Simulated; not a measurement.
## Cost of a DFT run on SO₂

```yaml
crystal:
  lattice:
    - [6.07, 0.0, 0.0]
    - [0.0, 2.97, 3.07]
    - [0.0, -2.97, 3.07]
  atoms:
    - { symbol: S, position: [0.0, -0.0042398037, -0.0042398037] }
    - { symbol: S, position: [0.5, 0.4957601963, 0.4957601963] }
    - { symbol: O, position: [0.139842035, 0.2724175032, 0.9678223005] }
    - { symbol: O, position: [0.860157965, 0.9678223005, 0.2724175032] }
    - { symbol: O, position: [0.360157965, 0.7724175032, 0.4678223005] }
    - { symbol: O, position: [0.639842035, 0.4678223005, 0.7724175032] }
kpoints:
  mp_grid: { grid: [6, 8, 8] }
scf:
  occupations: { method: fermi_dirac, width: 0.01 }
hamiltonian:
  xc: r2scan
  pseudopotentials: { kind: paw }
output:
  forces: true
  stress: true
  populations: true
  efg:
    quadrupole_moments_barn: { S: -0.0694, O: -0.02558 }
    contact_densities: true
```

```sh
dft run input.yaml --threads 1 --pin off --max-ram 3072MiB --backend cpu --events-out ev --progress --plain --runs-dir out
```

It runs on 1 thread of Arm Neoverse V1 (aarch64; 8 cores open to the job, memory cap 3.0 GiB, no GPU), a shared host with a load of 0.7 a core.

Problem. How much time and memory should be set aside?

Solution. About 69 s of wall time (69 s of CPU time) and 0.59 GiB. The run holds 36 valence electrons in 24 bands, about 2803 plane waves a k-point and 84 irreducible k-points, and took 7 SCF iterations. Times on a shared host vary by tens of per cent.
